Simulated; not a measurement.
# YPdF (P1): convergence with xc grid

Aim: find how far xc grid must go before the results for YPdF settle, at PBE+U. This setting moves, with any that are tied to it; all else stays.

Everything below comes from runs of the program. Logs are shortened: lines on timing, memory, paths and dates and some standing lists are left out, and cuts for length are marked.

## (1) The cell of the first run

The typed cell holds 3 atoms: a = 3.852 Å, b = 3.852 Å, c = 4.364 Å, α = 90.00°, β = 90.00°, γ = 120.00°.

The cell was built by a generator and needn't be a form met in nature.

The cell isn't the ideal one: atoms moved at random, drawn with an rms of 0.05 Å.

## (2) With xc grid 1

Contents of input.yaml:

```yaml
crystal:
  lattice:
    - [3.8516678, 0.0, 0.0]
    - [-1.9258339, 3.33564217, 0.0]
    - [0.0, 0.0, 4.36426712]
  atoms:
    - { symbol: "Y", position: [0.011939, 0.002527, 0.001667] }
    - { symbol: Pd, position: [0.656604, 0.337673, 0.506271] }
    - { symbol: F, position: [0.322562, 0.655688, 0.502923] }
hamiltonian:
  xc: pbe
  pseudopotentials: { kind: nc }
  hubbard:
    sites:
      - { species: Pd, l: d, u_eff: 1.0 }
      - { species: "Y", l: d, u_eff: 4.0 }
kpoints:
  mp_grid: { grid: [6, 6, 5] }
scf:
  occupations: { method: methfessel_paxton, width: 0.1 }
output:
  forces: true
  stress: true
  eigenvalues: true
basis:
  xc_grid: 1
```

Potentials or basis: NC.

Started as:

```
$ dft run input.yaml --threads 2 --pin off --max-ram 5632MiB --backend cpu --events-out ev --progress --plain --runs-dir out
```

Run time: 33 s. Hardware: 2 threads of Arm Neoverse V2, shared host; peak memory 0.91 GiB.

What came out:

```
Free energy            : -5476.1073 eV
Pressure               : 9.1 GPa
Largest force          : 0.390 eV/Å
Band gap on the k mesh : none (metal or under the smearing width)
```

## (3) With xc grid 2

input.yaml, as its differences from that of step 2:

```diff
@@ -25,2 +25,2 @@
 basis:
-  xc_grid: 1
+  xc_grid: 2
```

Potentials or basis: NC.

Started as:

```
$ dft run input.yaml --threads 2 --pin off --max-ram 5632MiB --backend cpu --events-out ev --progress --plain --runs-dir out
```

It took 35 s on 2 threads of Arm Neoverse V2, shared host; peak memory 0.93 GiB.

Results:

```
Free energy            : -5476.1073 eV
Pressure               : 9.1 GPa
Largest force          : 0.390 eV/Å
Band gap on the k mesh : none (metal or under the smearing width)
```

## (4) With xc grid 3

input.yaml, as its differences from that of step 3:

```diff
@@ -25,2 +25,2 @@
 basis:
-  xc_grid: 2
+  xc_grid: 3
```

Started as:

```
$ dft run input.yaml --threads 2 --pin off --max-ram 5632MiB --backend cpu --events-out ev --progress --plain --runs-dir out
```

Wall time 34 s (2 threads of Arm Neoverse V2, shared host); peak memory 1 GiB.

It converged, with:

```
Free energy            : -5476.1073 eV
Pressure               : 9.1 GPa
Largest force          : 0.390 eV/Å
Band gap on the k mesh : none (metal or under the smearing width)
```

## (5) With xc grid 4

input.yaml, as its differences from that of step 4:

```diff
@@ -25,2 +25,2 @@
 basis:
-  xc_grid: 3
+  xc_grid: 4
```

Started as:

```
$ dft run input.yaml --threads 2 --pin off --max-ram 5632MiB --backend cpu --events-out ev --progress --plain --runs-dir out
```

It took 37 s on 2 threads of Arm Neoverse V2, shared host; peak memory 1.2 GiB.

It converged, with:

```
Free energy            : -5476.1073 eV
Pressure               : 9.1 GPa
Largest force          : 0.390 eV/Å
Band gap on the k mesh : none (metal or under the smearing width)
```

## (6) With xc grid 5

input.yaml, as its differences from that of step 5:

```diff
@@ -25,2 +25,2 @@
 basis:
-  xc_grid: 4
+  xc_grid: 5
```

Potentials or basis: NC.

Started as:

```
$ dft run input.yaml --threads 2 --pin off --max-ram 5632MiB --backend cpu --events-out ev --progress --plain --runs-dir out
```

The program printed:

```text
Warning: RAYON_NUM_THREADS=2 ignored (pool sized by the plan → 2); use --threads N
Engine: dft, aarch64-unknown-linux-gnu
Pseudopotentials: kind: nc
Pseudopotential: Y, nc, valence charge 11, recommended cutoff 979.609905 eV (normal), Y.nc.paw
Pseudopotential: Pd, nc, valence charge 18, recommended cutoff 1115.666836 eV (normal), Pd.nc.paw
Pseudopotential: F, nc, valence charge 7, recommended cutoff 1320 eV (normal), F.nc.paw
Functional definition: PBE
  parameter kappa = 0.804
  parameter beta = 0.06672455060314922
  exchange = pbe_x(kappa = kappa, mu = beta*pi^2/3)
  correlation = pbe_c(beta = beta)
Crystal: 3 atoms, lattice volume = 56.071 Å³
Basis set: ecut = 1320 eV, 6145 PW (Γ), exchange–correlation on 240×240×270 points (125 copies of the dense FFT grid, shifted against one another)
Bands: 22, of which v1, the nominal top of the filled ones, is band 18 counted from 1 (17 counted from 0)
Symmetry: 1 space group operations
Space group: P1 (ITA 1), of the structure as read, at distance tolerance 3.8e-5 Å
k-points: 92 of 180 (time reversal used)
Non-local potential: Y, projectors of the file, l = 0: 2, l = 1: 2, l = 2: 2
Non-local potential: Pd, projectors of the file, l = 0: 2, l = 1: 2, l = 2: 2, l = 3: 1
Non-local potential: F, projectors of the file, l = 0: 2, l = 1: 2, l = 2: 1
Initial density: superposition of atomic densities (chi_scale 0.1, normalization cell, long waves of neutral atoms under a Hubbard term (reshape's long-wave potential 0.02 eV rms, cloud 2.47 Å wide))
Initial wavefunctions: pseudopotential atomic-orbital guess
Functional: x = pbe(κ = 0.804, μ = 0.2195149727645171), c = pbe(β = 0.06672455060314922)
SCF iter   1: F=—  HF=-5487.605248 eV  |F-HF|=—  |Δ(HF+E_count)|=         —  Δρ=4.08e-1  dr2=1.20e2  ethr=3.10e-3  ⟨swp⟩=7.9  Hψ=10946  notcnv=0
preconditioner: auto → Kerker (q_TF=auto, 2.534 Å⁻¹)  [metal: Δε(μ)=0.022 eV  Ē_g=5.432 eV  σ=0.100 eV  W_gap=0.18  n_scr=20 (ndim 8)  ℏωp=22.2 eV  f_vac=0.000  D(μ)=2.18/eV (n_scr^D=20)]
SCF iter   2: F=—  HF=-5479.809132 eV  |F-HF|=—  |Δ(HF+E_count)|=    7.80e0  S|Δr|=    0.00e0  Δρ=2.25e-1  dr2=1.39e1  ethr=3.10e-3  ⟨swp⟩=6.0  Hψ=8051  notcnv=0
preconditioner: auto → Resta (q_TF=auto, 2.534 Å⁻¹)  ε∞=5.2  [insulator: Δε(μ)=0.123 eV  Ē_g=11.812 eV  σ=0.100 eV  W_gap=0.67  n_scr=20 (ndim 8)  ℏωp=24.3 eV  f_vac=0.000  D(μ)=1.96/eV (n_scr^D=20)  ε∞_Penn≈5.2]
SCF iter   3: F=—  HF=-5476.475525 eV  |F-HF|=—  |Δ(HF+E_count)|=    3.33e0  S|Δr|=    0.00e0  Δρ=7.62e-2  dr2=1.80e0  ethr=3.10e-3  ⟨swp⟩=3.7  Hψ=5543  notcnv=0  defer=3
SCF iter   4: F=—  HF=-5476.115813 eV  |F-HF|=—  |Δ(HF+E_count)|=   3.60e-1  S|Δr|=    0.00e0  Δρ=9.91e-3  dr2=6.79e-2  ethr=3.10e-3  ⟨swp⟩=3.0  Hψ=4501  notcnv=0  defer=3
SCF iter   5: F=—  HF=-5476.108764 eV  |F-HF|=—  |Δ(HF+E_count)|=   7.05e-3  S|Δr|=    0.00e0  Δρ=4.79e-3  dr2=8.22e-3  ethr=1.89e-4  ⟨swp⟩=2.9  Hψ=4520  notcnv=0  defer=3
SCF iter   6: F=—  HF=-5476.108040 eV  |F-HF|=—  |Δ(HF+E_count)|=   7.24e-4  S|Δr|=    0.00e0  Δρ=2.67e-3  dr2=4.12e-3  ethr=2.28e-5  ⟨swp⟩=2.2  Hψ=3288  notcnv=0  defer=3
SCF iter   7: F=—  HF=-5476.107292 eV  |F-HF|=—  |Δ(HF+E_count)|=   7.48e-4  S|Δr|=    0.00e0  Δρ=4.77e-4  dr2=9.67e-5  ethr=1.14e-5  ⟨swp⟩=2.1  Hψ=3182  notcnv=0  defer=3
SCF iter   8: F=—  HF=-5476.107255 eV  |F-HF|=—  |Δ(HF+E_count)|=   3.72e-5  S|Δr|=    0.00e0  Δρ=1.08e-4  dr2=5.72e-6  ethr=2.69e-7  ⟨swp⟩=2.3  Hψ=3690  notcnv=0  defer=3
SCF iter   9: F=—  HF=-5476.107255 eV  |F-HF|=—  |Δ(HF+E_count)|=   6.87e-7  S|Δr|=    0.00e0  Δρ=2.29e-5  dr2=2.73e-7  ethr=1.59e-8  ⟨swp⟩=2.5  Hψ=3806  notcnv=0  defer=3
SCF iter  10: F=—  HF=-5476.107255 eV  |F-HF|=—  |Δ(HF+E_count)|=   1.36e-8  S|Δr|=    0.00e0  Δρ=1.46e-5  dr2=1.03e-7  ethr=2.78e-10  ⟨swp⟩=12.0  Hψ=14888  notcnv=0
SCF iter  11: F=-5476.107255 eV  HF=-5476.107255 eV  |F-HF|=1.92e-9  |Δ(HF+E_count)|=   2.37e-8  S|Δr|=    0.00e0  Δρ=2.15e-6  dr2=2.47e-9  ethr=2.78e-10  ⟨swp⟩=6.0  Hψ=8350  notcnv=0
SCF 1 converged in 11 iterations: F = -5476.107255 eV  dr2 = 2.47e-9
SCF converged after 11 iterations
Stability not checked: this state was not tested for a lower state beside it, because cold or Methfessel-Paxton smearing, or corrected tetrahedra, fill the levels in a way that the test cannot read (fill_not_monotonic; see scf.lower_state_search)
Free energy (F): -5476.107255 eV
Harris-Foulkes:  -5476.107255 eV  (|F-HF|=1.92e-9)
Internal energy: -5476.106087 eV  (E = F + TS)
E sigma→0 (E₀):  -5476.106963 eV
Entropy (-TS):   -0.001168 eV (-0.389 meV/atom)
Fermi energy:    12.961220 eV
Step filling:    the computed levels leave a gap of 0.0164 eV = 0.2 smearing widths at the electron count; against every level under it full and every level over it empty, smearing changes F+E_penalty+E_count by -0.414 meV and its σ→0 estimate by -0.122 meV
--- Per-component energies (eV) ---
  E_band       = -363.316235
  E_kinetic    = 2030.015695
  E_local      = -4695.455211  (includes V_loc(G=0)·N_el)
  E_nonlocal   = 141.314954
  E_hartree    = 1501.626954
  E_xc         = -952.382975
  E_vxc        = -840.207159  (∫ρ·V_xc dr)
  E_hubbard    = 2.608552  (on-site DFT+U / exact-exchange correction)
  E_vhub       = -2.238346  (the Hubbard potential's part of the band-sum identity)
  E_ewald      = -3503.834057
  E_smearing   = -0.001168  (= −TS)
  E_closure    = 0.000000  (closes the sum)
  Σ components = -5476.107255   (vs F -5476.107255, Δ=0.00e0)
--- Forces (eV/Å), atoms counted from 1 ---
  atom   1  Y     -0.04700166     0.01046312     0.02702790
  atom   2  Pd     0.26421874    -0.28574028     0.02517274
  atom   3  F     -0.21721993     0.27528389    -0.05219753
  max |Σ_I F_I| component: 6.73e-6 eV/Å
--- Stress (GPa, compression-positive) ---
       17.604514      -0.430710      -0.017362
       -0.430710      14.676406      -0.020016
       -0.017362      -0.020016      -4.845193
  P = ⅓ Tr σ = 9.1452 GPa (91.452 kbar)
--- Band table (eV; the first three rows and the last of 92) ---
  k-point 0: bands = ["-71.0883", "-37.0369", "-36.8236", "-36.8045", "-32.1044", "-12.0244", "-11.8921", "-11.8849", "-11.8555", "5.4705", "5.5613", "6.5904", "7.7224", "9.7446", "9.8553", "9.9487", "11.7009", "11.7585", "13.9219", "14.4745", "14.5597", "16.3728"]
  k-point 1: bands = ["-71.0887", "-37.0371", "-36.8234", "-36.8043", "-32.0994", "-12.1652", "-11.8903", "-11.8716", "-11.7329", "5.4644", "5.5559", "6.2547", "8.4300", "9.7147", "9.7840", "10.1149", "11.6647", "11.7257", "13.6698", "14.6308", "14.6928", "16.3474"]
  k-point 2: bands = ["-71.0913", "-37.0377", "-36.8230", "-36.8041", "-32.0866", "-12.2975", "-11.8889", "-11.8705", "-11.6180", "5.4542", "5.5475", "5.9422", "9.6494", "9.6693", "9.7444", "10.4655", "11.6060", "11.6700", "12.2889", "14.9876", "15.0756", "15.7005"]
  k-point 91: bands = ["-71.0706", "-37.0339", "-36.8273", "-36.8056", "-32.0776", "-12.0958", "-12.0481", "-11.9230", "-11.7148", "5.4575", "6.0359", "6.1913", "9.6922", "9.8215", "10.0397", "10.1290", "10.6443", "12.2974", "13.5447", "14.6146", "15.8373", "15.8915"]
Occupation matrices written to <dir>
```

occupation_matrices:

```text
# The occupation matrices of the corrected shells as a run of the program 0.0.0 ended. An entry of
# hamiltonian.hubbard.sites starts from them by `starting_ns: <path of this file>`, where that key's refused
# combinations let it.
# Free energy -5476.107255 eV.
[... 24 lines left out ...]
  site1_d:
    matrix:
      - [0.9027603594396222, -9.749273114865675e-5, 9.804520168199226e-5, 0.005506483555923561, -0.0031808581085662623]
      - [-9.749273114865675e-5, 0.9566542556885733, -0.0013543921966013316, -1.950749389250463e-5, -0.0008425347067690522]
      - [9.804520168199226e-5, -0.0013543921966013316, 0.955469534542761, -0.0007544248407466419, -1.7386649898954523e-5]
      - [0.005506483555923561, -1.9507493892504627e-5, -0.0007544248407466419, 0.95388781421624, -0.00013761111586028984]
      - [-0.0031808581085662623, -0.0008425347067690522, -1.7386649898954523e-5, -0.00013761111586028984, 0.950819732057841]
```

Run time: 40 s. Hardware: 2 threads of Arm Neoverse V2, shared host; peak memory 1.5 GiB.

What came out:

| Quantity | Value |
| --- | --- |
| Free energy | -5476.1073 eV |
| Pressure | 9.1 GPa |
| Largest force | 0.390 eV/Å |
| Band gap on the k mesh | none (metal or under the smearing width) |

## (7) Result

```tsv
xc grid	energy less the tightest run, at zero smearing (meV/atom)	SCF cycles	CPU time (s)	peak memory (GiB)
1	0.00	11	66	0.91
2	0.00	11	69	0.93
3	0.00	11	69	1
4	0.00	11	73	1.2
5	0.00	11	80	1.5
```

Against the tightest run, the energy stays within 1 meV/atom from 1 on. The tightest run that finished is the yardstick and may itself not be fully converged.

Caveats: U without spin polarisation on a metal has little footing.
